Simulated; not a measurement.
Input

```yaml
crystal:
  lattice:
    - [-2.6417142217, 2.6417142217, 2.6417142217]
    - [2.6417142217, -2.6417142217, 2.6417142217]
    - [2.6417142217, 2.6417142217, -2.6417142217]
  atoms:
    - { symbol: K, position: [0.0, 0.0, 0.0] }
hamiltonian:
  xc: pbe
  pseudopotentials:
    kind: paw
    paw:
      K: "pseudopotentials/K.paw"
basis:
  ecutwfc: 420
  fft_grid_basis: typed
kpoints:
  mp_grid: { grid: [9, 9, 9], shift: [0, 0, 0] }
magnetization:
  spin_polarized: false
scf:
  occupations: { method: gaussian, width: 0.03 }
  lower_state_search: "off"
output:
  stress: true
  write_density: true
  write_potential: true
  elf: true
  volumetric_format: npy
```

and its output:

```
Engine: dft, x86_64-unknown-linux-gnu
Pseudopotentials: kind: paw
Pseudopotential: K, paw, valence charge 9, recommended cutoff 420 eV (normal) 
Functional definition: PBE
  parameter kappa = 0.804
  parameter beta = 0.06672455060314922
  exchange = pbe_x(kappa = kappa, mu = beta*pi^2/3)
  correlation = pbe_c(beta = beta)
Crystal: 1 atoms, lattice volume = 73.742 Å³
Basis set: ecut = 420 eV, 1433 PW (Γ)
Bands: 9, of which v1, the nominal top of the filled ones, is band 5 counted from 1 (4 counted from 0)
Symmetry: 48 space group operations
Space group: Im-3m (ITA 229), of the structure as read, at distance tolerance 4.2e-5 Å
k-points: 35 of 729
Non-local potential: K, projectors of the file, l = 0: 3, l = 1: 2, l = 2: 2
PAW form: soft (Blöchl's): semilocal exchange-correlation on the pseudo side does not see the compensation charge
PAW one-centre angular grid: K, 110 points (default); XC on 64 Gauss nodes
Initial density: superposition of atomic densities (neutral atoms: chi_scale 0, normalization atom), corrected by the library's trained network
Initial wavefunctions: pseudopotential atomic-orbital guess
Functional: x = pbe(κ = 0.804, μ = 0.2195149727645171), c = pbe(β = 0.06672455060314922)
SCF iter   1: F=—  HF=-1537.787222 eV  |F-HF|=—  |Δ(HF+E_count)|=         —  Δρ=3.04e-4  dr2=3.25e-5  ethr=1.77e-3  ⟨swp⟩=5.8  Hψ=2428  notcnv=0
SCF iter   2: F=—  HF=-1537.787087 eV  |F-HF|=—  |Δ(HF+E_count)|=   1.35e-4  Δρ=2.11e-4  dr2=2.83e-5  ethr=3.61e-7  ⟨swp⟩=2.3  Hψ=781  notcnv=0
SCF iter   3: F=—  HF=-1537.787148 eV  |F-HF|=—  |Δ(HF+E_count)|=   6.14e-5  Δρ=6.98e-5  dr2=2.05e-6  ethr=3.14e-7  ⟨swp⟩=2.0  Hψ=455  notcnv=0
SCF iter   4: F=—  HF=-1537.787156 eV  |F-HF|=—  |Δ(HF+E_count)|=   7.53e-6  Δρ=5.29e-5  dr2=1.84e-6  ethr=2.27e-8  ⟨swp⟩=2.5  Hψ=451  notcnv=0
iter 5 did not close the SCF: its close was put off for the readings that it lacked (scf_convergence_deferred on its scf_iter line)
SCF iter   5: F=-1537.787155 eV  HF=-1537.787155 eV  |F-HF|=3.12e-8  |Δ(HF+E_count)|=   8.77e-7  Δρ=7.35e-6  dr2=3.47e-8  ethr=2.04e-8  ⟨swp⟩=2.2  Hψ=439  notcnv=0
SCF iter   6: F=-1537.787155 eV  HF=-1537.787155 eV  |F-HF|=2.16e-9  |Δ(HF+E_count)|=   1.75e-8  Δρ=1.96e-6  dr2=2.44e-9  ethr=3.85e-10  ⟨swp⟩=6.4  Hψ=1692  notcnv=0
SCF 1 converged in 6 iterations: F = -1537.787155 eV  dr2 = 2.44e-9
SCF converged after 6 iterations
Free energy (F): -1537.787155 eV
Harris-Foulkes:  -1537.787155 eV  (|F-HF|=2.16e-9)
Internal energy: -1537.786687 eV  (E = F + TS)
E sigma→0 (E₀):  -1537.786921 eV
Entropy (-TS):   -0.000468 eV (-0.468 meV/atom)
Fermi energy:    1.716468 eV
--- Per-component energies (eV) ---
  E_band       = -142.980615
  E_kinetic    = 252.205372
  E_local      = -755.047168  (includes V_loc(G=0)·N_el)
  E_nonlocal   = 12.931233
  E_hartree    = 269.438186
  E_xc         = -133.768540
  E_vxc        = -163.053431  (∫ρ·V_xc dr)
  E_paw        = -781.846620  (= ΣΔE_a)
  E_vpaw       = -28.894362  (= ΣTr[D̂ρ^β])
  E_aug_tail   = -0.000003  (compensation charges beyond the density's cutoff)
  E_ewald      = -401.699146
  E_smearing   = -0.000468  (= −TS)
  E_closure    = 0.000000  (closes the sum)
  Σ components = -1537.787155   (vs F -1537.787155, Δ=0.00e0)
--- Stress (GPa, compression-positive) ---
       -0.005980      -0.000000       0.000000
        0.000000      -0.005980       0.000000
       -0.000000      -0.000000      -0.005980
  P = ⅓ Tr σ = -0.0060 GPa (-0.060 kbar)
--- Band table (eV; the first three rows and the last of 35) ---
  k-point 0: bands = ["-30.3809", "-13.8314", "-13.8314", "-13.8314", "-0.4026", "6.0309", "6.0309", "6.0309", "6.9255"]
  k-point 1: bands = ["-30.3804", "-13.8393", "-13.8341", "-13.8314", "-0.2499", "5.7788", "5.8416", "6.1509", "6.7162"]
  k-point 2: bands = ["-30.3792", "-13.8593", "-13.8408", "-13.8313", "0.1964", "4.9329", "5.4598", "6.5047", "6.7236"]
  k-point 34: bands = ["-30.3738", "-13.8795", "-13.8782", "-13.8782", "3.2324", "3.4836", "5.1927", "5.2002", "5.2002"]
```

Command:

```sh
dft run input.yaml --threads 1 --pin off --max-ram 3584MiB --backend cpu --events-out ev --progress --plain --runs-dir out
```

On 1 thread of Intel(R) Xeon(R) Platinum 8259CL CPU @ 2.50GHz (Skylake/Cascade Lake) (shared host) this took about 2.2 s of wall time and 2.2 s of CPU time.
